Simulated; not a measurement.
Theory: DFT PBE, scalar-relativistic, plane waves, PAW. All cells share a 420 eV cutoff and Γ-centred k meshes spaced at most about 0.3 Å⁻¹ (about 0.25 or finer for metals, 2π included). No spin polarisation.

These are static total energies at zero pressure.

Two forms of Sn3TeS2 were relaxed alike.

A.

Space group P-4m2 (No. 115). a = 4.241 Å, b = 4.241 Å, c = 9.611 Å, α = 90.00°, β = 90.00°, γ = 90.00°
```json
{"atom": "Sn", "site": "2g", "symmetry": "2mm.", "x": "0.5000", "y": "0.0000", "z": "0.6443"}
{"atom": "Sn", "site": "1b", "symmetry": "-4m2", "x": "0.5000", "y": "0.5000", "z": "0.0000"}
{"atom": "Te", "site": "1a", "symmetry": "-4m2", "x": "0.0000", "y": "0.0000", "z": "0.0000"}
{"atom": "S", "site": "2g", "symmetry": "2mm.", "x": "0.5000", "y": "0.0000", "z": "0.3745"}
```

B.

Space group Cm (No. 8). a = 7.570 Å, b = 4.269 Å, c = 10.381 Å, α = 90.00°, β = 90.70°, γ = 90.00°
```csv
atom,site,symmetry,x,y,z
Sn,2a,m,0.0215,0.0000,0.4983
Sn,2a,m,0.3498,0.0000,0.1880
Sn,2a,m,0.1813,0.5000,0.8083
Te,2a,m,0.4905,0.5000,0.0010
S,2a,m,0.3145,0.0000,0.6584
S,2a,m,0.1473,0.5000,0.3460
```

Problem. Which form is favoured at zero pressure, and by what margin per atom?

Solution. B is lower, by 114 meV/atom. A has space group P-4m2 (No. 115), 28.8 Å³/atom and no gap on its mesh; B has Te and S ordered on rock salt sites, space group Cm (No. 8), 28.0 Å³/atom and a gap of 0.12 eV. Counting S or Te atoms around Sn (for each partner element, those within 1.25 times its shortest distance or 1.15 times the sum of covalent radii, where it is the nearest in units of that sum or under 1.3; a plus sign parts groups by distance over the sum of covalent radii; a slash parts the counts of unlike sites), A has Sn 4/1+4 and B has Sn 6. In A, Sn on a site of symmetry 2mm is surrounded by 1 S at 2.59 Å and 4 S at 3.00 Å; around Te lie 4 Sn at 3.00 Å; S has 1 Sn at 2.59 Å and 4 Sn at 3.00 Å; 1 more site not described. In B, around Sn on its first site lie 3 S at 2.76–2.83 Å and 3 S at 3.14–3.23 Å; Te has 3 Sn at 3.06–3.08 Å and 3 Sn at 3.27–3.32 Å; S on its first site is surrounded by 3 Sn at 2.76–2.83 Å and 3 Sn at 3.14–3.17 Å; 3 more sites not described. Origin: A, invented; B, invented, then shaken at random and relaxed again.

Weakly bound directions are ill-defined at this level, which has no dispersion term (P-4m2), and this can change margins and order among such cells. Spin–orbit coupling, which can matter for Te, is left out. Kohn–Sham gaps at this level usually fall short of measured ones. The missing spin–orbit coupling can work the other way here. The zero gap of P-4m2 may come from the functional, which often closes small gaps. Cells relaxed within their symmetry can be saddle points.
